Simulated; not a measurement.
The calculation used DFT PBE, scalar-relativistic, plane waves, PAW. All cells share a 420 eV cutoff and Γ-centred k meshes spaced about 0.3 Å⁻¹ or finer (0.25 for metals, 2π included). No spin polarisation in the final relaxations.

Temperature and zero-point effects are left out. All come from trial cells, and lower structures may exist.

Question: Which of these relaxed structures of KAgBi₂As₃ is the lowest in energy?
A. Space group P-6m2 (No. 187), hexagonal, a = 4.301 Å, c = 12.768 Å. K is surrounded by 6 As at 3.42 Å; Ag is surrounded by 3 As at 2.48 Å; around Bi lie 3 As at 2.90 Å, 3 As at 3.55 Å and 3 Ag at 3.55 Å; around As on a site of symmetry -6m2 lie 3 Ag at 2.48 Å; 1 more site not described.
B. Space group P-6m2 (No. 187), hexagonal, a = 4.361 Å, c = 13.755 Å. Around K lie 6 As at 3.52 Å, 2 Bi at 3.87 Å and 6 K at 4.36 Å; around Ag lie 3 As at 2.52 Å; Bi has 4 As at 2.88–3.01 Å and 1 K at 3.87 Å; As on a site of symmetry 3m is surrounded by 3 Bi at 2.88 Å and 3 K at 3.52 Å; 1 more site not described.
C. Space group P3m1 (No. 156), trigonal, a = 4.469 Å, c = 13.821 Å. Around K lie 4 As at 3.20–3.37 Å; Ag is surrounded by 3 As at 2.58 Å; Bi on its first site is surrounded by 3 As at 2.89 Å and 1 As at 3.11 Å; As on its first site has 3 Bi at 2.86 Å and 1 Bi at 3.11 Å; 3 more sites not described.
D. Space group R3m (No. 160), trigonal, a = 4.299 Å, c = 37.866 Å. K has 6 As at 3.45–3.46 Å and 3 Ag at 3.80 Å; around Ag lie 3 As at 2.52 Å, 3 Bi at 3.31 Å, 1 As at 3.70 Å and 3 K at 3.80 Å; Bi on its first site has 3 As at 2.90 Å, 3 Ag at 3.31 Å and 3 As at 3.64 Å; As on its first site has 3 Bi at 2.90 Å, 3 Bi at 3.31 Å and 1 Ag at 3.70 Å; 3 more sites not described.

Answer: D. It has space group R3m (No. 160); the next, A, with space group P-6m2 (No. 187), lies 18 meV/atom higher. Counting As atoms around Ag, Bi and K (those within 1.25 times the shortest such distance or 1.15 times the sum of covalent radii, 1.27 where that leaves under three; a plus sign parts nearer from farther groups; a slash parts the counts of unlike sites), the lowest has K 6, Ag 3, Bi 3/3+3 and the next has K 6, Ag 3, Bi 3+3.

Spin–orbit coupling, which can matter for Bi, is left out. A magnetic state wasn't ruled out in cells without spin, among them R3m, P-6m2 at 29.2 Å³/atom, P-6m2 at 32.4 Å³/atom, P3m1. Cells relaxed within their symmetry can be saddle points. Some types were kept out of the candidates beforehand, so the set may lack a known form.

Run times: 8 of the runs behind this (PBE cell relaxation; inputs of 7 atoms) needed 46 s to 12 min of wall time each (median 3.1 min), on 1 to 4 threads of Arm Neoverse V2. Launch command of the longest: `dft run input.yaml --threads 1 --pin off --max-ram 2560MiB --backend cpu --events-out ev --progress --plain --runs-dir out`. The hosts were shared, so the times are rough. The program was a development build.
